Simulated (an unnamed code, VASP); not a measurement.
## MgSe in VASP and in the unnamed code

POSCAR

```
MgSe
1.0
    4.2228066808      0.0000000000      0.0000000000
   -2.1114033404      3.6570578608      0.0000000000
    0.0000000000      0.0000000000      6.8121621463
Mg Se
2 2
Direct
    0.3333333333      0.6666666667     -0.0019100013
    0.6666666667      0.3333333333      0.4980899987
    0.3333333333      0.6666666667      0.3769100013
    0.6666666667      0.3333333333      0.8769100013
```

INCAR.step1

```
SYSTEM = MgSe
ALGO = Normal
EDIFF = 1E-5
ENCUT = 520
GGA = PE
ISIF = 2
ISMEAR = 0
LASPH = .TRUE.
LREAL = .FALSE.
LWAVE = .TRUE.
NBANDS = 16
NELM = 100
PREC = Accurate
SIGMA = 0.01
```

File INCAR.step2:

```
SYSTEM = MgSe
ALGO = Normal
EDIFF = 1E-7
ENCUT = 520
GGA = PE
HFSCREEN = 0.2079
ISIF = 2
ISMEAR = 0
ISTART = 1
LASPH = .TRUE.
LCHARG = .TRUE.
LELF = .TRUE.
LHFCALC = .TRUE.
LREAL = .FALSE.
LVHAR = .TRUE.
LWAVE = .FALSE.
NBANDS = 16
NELM = 100
PREC = Accurate
PRECFOCK = Normal
SIGMA = 0.01
```

Contents of KPOINTS:

```
k-points
0
G
  6 6 2
  0 0 0
```

Input for the unnamed code:

```yaml
crystal:
  lattice:
    - [4.2228066808, 0.0, 0.0]
    - [-2.1114033404, 3.6570578608, 0.0]
    - [0.0, 0.0, 6.8121621463]
  atoms:
    - { symbol: Mg, position: [0.3333333333, 0.6666666667, -0.0019100013] }
    - { symbol: Mg, position: [0.6666666667, 0.3333333333, 0.4980899987] }
    - { symbol: Se, position: [0.3333333333, 0.6666666667, 0.3769100013] }
    - { symbol: Se, position: [0.6666666667, 0.3333333333, 0.8769100013] }
kpoints:
  mp_grid: { grid: [6, 6, 2] }
hamiltonian:
  xc: hse06
scf:
  occupations: { method: fixed }
  n_extra_bands: 5
output:
  forces: true
  stress: true
  eigenvalues: true
```

The cell was built by a generator and needn't be a form met in nature.

Alike in both runs: task single point; functional HSE06; k mesh 6 × 6 × 2; no spin polarisation.

```csv
,VASP,unnamed code
version,VASP 6.6.1,unnamed code
potentials or method,"VASP PAW PBE potentials, release 64 (Mg, Se)","plane waves, PAW"
plane-wave cutoff (eV),520,420
occupations,"gaussian, width 0.01 eV",fixed
valence electrons in the cell,16,52
```

|  | VASP | unnamed code | unnamed code less VASP |
| --- | --- | --- | --- |
| gap on the k mesh at the Fermi level (eV) | 3.62 | 3.64 | +0.015 |
| pressure (GPa) | -0.1 | 0.1 | +0.21 |

The two sets of potentials don't hold the same shells in valence. The unnamed code warned: «stress_exchange_threshold_loose».

Caveats: the k mesh is coarse (spacing up to 0.46 Å⁻¹), so the values aren't converged, least of all with exact exchange; the PAW data sets were made with another functional, which shifts forces and pressure a little (VASP).

How long it took:

|  | VASP | unnamed code |
| --- | --- | --- |
| wall time | not given | 25 s |
| run on | 1 core | 4 threads |
| processor | Intel Xeon 6975P-C (Granite Rapids) | not recorded |
| launch command | `mpirun -np 1 vasp_std > vasp.out` | `dft run input.yaml --threads 4 --pin off --max-ram 3686MiB --backend cpu --events-out ev --progress --plain --runs-dir out` |

Each run was timed once on a host shared with other jobs, which can slow it. A run may also have computed things that aren't shown. The unnamed code was a development build. These times show the scale of the cost.
